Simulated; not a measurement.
ZrAs:

```xyz
2
Lattice="2.9486 0.0000 0.0000 -1.4743 2.5535 0.0000 0.0000 0.0000 5.8101" Properties=species:S:1:pos:R:3 pbc="T T T"
Zr    0.0000    0.0000    2.2580
As    0.0000    0.0000    5.7292
```

The cell was built by a generator and needn't be a form met in nature.

```yaml
Program: an electronic-structure code
Task: relaxation of cell and atoms
Functional: LDA
Potentials_or_basis: built-in PAW
Cutoff: "420 eV (not typed: the program's choice for these potentials)"
k_mesh: 10 × 10 × 5
Occupations: fermi-dirac, width 0.05 eV
Spin: no spin polarisation
```

At the start: volume 21.87 Å³/atom.

**Question.** How do energy, volume and symmetry change on relaxing?

**Answer.** It ends after 7 steps and the volume is 21.02 Å³/atom (-3.9 %); space group P6/mmm (No. 191, to 0.05 Å).

The path:
| step | energy change (eV) | largest force (eV/Å) | volume (Å³) |
| --- | --- | --- | --- |
| 1 | 0.0000 | 4.5114 | 43.75 |
| 2 | -0.9185 | 1.0076 | 43.32 |
| 3 | -1.1028 | 0.1652 | 41.15 |
| 4 | -1.1126 | 0.1123 | 42.24 |
| 5 | -1.1136 | 0.0763 | 42.17 |
| 6 | -1.1142 | 0.0012 | 42.04 |
| 7 | -1.1141 | 0.0008 | 42.04 |

Final structure:
```xyz
2
Lattice="3.0264 0.0000 0.0000 -1.5132 2.6209 0.0000 0.0000 0.0000 5.3001" Properties=species:S:1:pos:R:3 pbc="T T T"
Zr    0.0000    0.0000    2.3181
As    0.0000    0.0000    4.9680
```

Caveat: the plane-wave basis is chosen anew once the cell has moved, so the energies of steps on either side of that aren't comparable; the PAW data sets come from PBE, with cores solved anew for the run's functional, which leaves a small shift of forces and pressure.

The LDA cell relaxation behind this (2 atoms in its input) took 15 s (wall time) on 2 threads of Arm Neoverse V2, with a peak memory of 0.35 GiB. Launch command: `dft run input.yaml --threads 2 --pin off --max-ram 5632MiB --backend cpu --events-out ev --progress --plain --runs-dir out`. The host was shared with other jobs. The program was a development build.
